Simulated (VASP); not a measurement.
# MgS: MP2 pressure from two volumes

MgS, Fm-3m (no. 225), 2 atoms in the cell. HF, MP2 total energies; PAW potentials S_GW, Mg_GW (PBE set).

k mesh of the Hartree-Fock energy: 6 × 6 × 6; Volumes (share of the given one): 0.97, 1.03; Algorithm: Laplace-transformed MP2.

## Input

INCAR.step1:
```
ISMEAR = 0
SIGMA = 0.01
EDIFF = 1E-7
PREC = Accurate
LASPH = True
LREAL = False
LCHARG = False
ENCUT = 350
GGA = PE
LWAVE = True
ALGO = Normal
```

INCAR.step2:
```
ISMEAR = 0
SIGMA = 0.01
EDIFF = 1E-6
PREC = Accurate
LASPH = True
LREAL = False
LCHARG = False
ENCUT = 350
GGA = PE
LHFCALC = True
AEXX = 1.0
ALDAC = 0.0
AGGAC = 0.0
HFRCUT = -1
PRECFOCK = Fast
ALGO = All
LWAVE = False
KPAR = 8
```

INCAR.step3:
```
ISMEAR = 0
SIGMA = 0.01
EDIFF = 1E-6
PREC = Accurate
LASPH = True
LREAL = False
LCHARG = False
ENCUT = 350
GGA = PE
LWAVE = True
ALGO = Normal
```

INCAR.step4:
```
ISMEAR = 0
SIGMA = 0.01
EDIFF = 1E-7
PREC = Accurate
LASPH = True
LREAL = False
LCHARG = False
ENCUT = 350
GGA = PE
LHFCALC = True
AEXX = 1.0
ALDAC = 0.0
AGGAC = 0.0
HFRCUT = -1
PRECFOCK = Fast
LORBITALREAL = True
ALGO = All
LWAVE = True
```

INCAR.step5, as INCAR.step4 but for:
```
- EDIFF = 1E-7
- ALGO = All
+ EDIFF = 1E-8
+ ALGO = Exact
+ NELM = 1
+ NBANDS = 531
```

INCAR.step6, as INCAR.step5 but for:
```
- HFRCUT = -1
- ALGO = Exact
- NELM = 1
- NBANDS = 531
- LWAVE = True
+ ALGO = ACFDTRK
+ NOMEGA = 8
+ LMP2LT = True
+ KPAR = 4
+ NBANDS = 536
+ LWAVE = False
```

INCAR.step11, as INCAR.step6 but for:
```
- ALGO = ACFDTRK
- NOMEGA = 8
- LMP2LT = True
- KPAR = 4
- NBANDS = 536
- LWAVE = False
+ HFRCUT = -1
+ ALGO = Exact
+ NELM = 1
+ NBANDS = 544
+ LWAVE = True
```

INCAR.step12, as INCAR.step11 but for:
```
- HFRCUT = -1
- ALGO = Exact
- NELM = 1
- LWAVE = True
+ ALGO = ACFDTRK
+ NOMEGA = 8
+ LMP2LT = True
+ KPAR = 4
+ LWAVE = False
```

KPOINTS.step1:
```
Automatic mesh
0
Gamma
  6 6 6
  0 0 0
```

KPOINTS.step3:
```
Automatic mesh
0
Gamma
  2 2 2
  0 0 0
```

POSCAR.step1:
```
MgS
1.0
    0.0000000000      2.5753689102      2.5753689102
    2.5753689102      0.0000000000      2.5753689102
    2.5753689102      2.5753689102      0.0000000000
S Mg
1 1
Direct
    0.5000000000      0.5000000000      0.5000000000
    0.0000000000      0.0000000000      0.0000000000
```

POSCAR.step7:
```
MgS
1.0
    0.0000000000      2.6274105862      2.6274105862
    2.6274105862      0.0000000000      2.6274105862
    2.6274105862      2.6274105862      0.0000000000
S Mg
1 1
Direct
    0.5000000000      0.5000000000      0.5000000000
    0.0000000000      0.0000000000      0.0000000000
```

Commands (each step's output is kept before the next begins):
```
cat potpaw_PBE.64/S_GW/POTCAR potpaw_PBE.64/Mg_GW/POTCAR > POTCAR
cp INCAR.step1 INCAR
cp KPOINTS.step1 KPOINTS
cp POSCAR.step1 POSCAR
mpirun -np 8 vasp_std > vasp.out
cp INCAR.step2 INCAR
mpirun -np 8 vasp_std > vasp.out
rm WAVECAR CHG
cp INCAR.step3 INCAR
cp KPOINTS.step3 KPOINTS
mpirun -np 8 vasp_std > vasp.out
cp INCAR.step4 INCAR
mpirun -np 8 vasp_std > vasp.out
cp INCAR.step5 INCAR
mpirun -np 8 vasp_std > vasp.out
cp INCAR.step6 INCAR
mpirun -np 8 vasp_std > vasp.out
rm WAVECAR CHG
cp INCAR.step1 INCAR
cp KPOINTS.step1 KPOINTS
cp POSCAR.step7 POSCAR
mpirun -np 8 vasp_std > vasp.out
cp INCAR.step2 INCAR
mpirun -np 8 vasp_std > vasp.out
rm WAVECAR CHG
cp INCAR.step3 INCAR
cp KPOINTS.step3 KPOINTS
mpirun -np 8 vasp_std > vasp.out
cp INCAR.step4 INCAR
mpirun -np 8 vasp_std > vasp.out
cp INCAR.step11 INCAR
mpirun -np 8 vasp_std > vasp.out
cp INCAR.step12 INCAR
mpirun -np 8 vasp_std > vasp.out
```

## Result

- MP2 pressure (GPa): 0.5
- Pressure in Hartree-Fock (GPa): 3.8
- Volumes (Å³/atom): 17.081, 18.138
- Energy, smaller less larger volume (meV/atom): 3.4
- Pressure from correlation alone (GPa): -3.3

The pressure is the energy difference between the two volumes (0.97 and 1.03 of the given one) over their difference.

VASP 6.6.1 took 1396 s on 8 cores (AMD EPYC 7R43 (Zen 3)), a shared host.
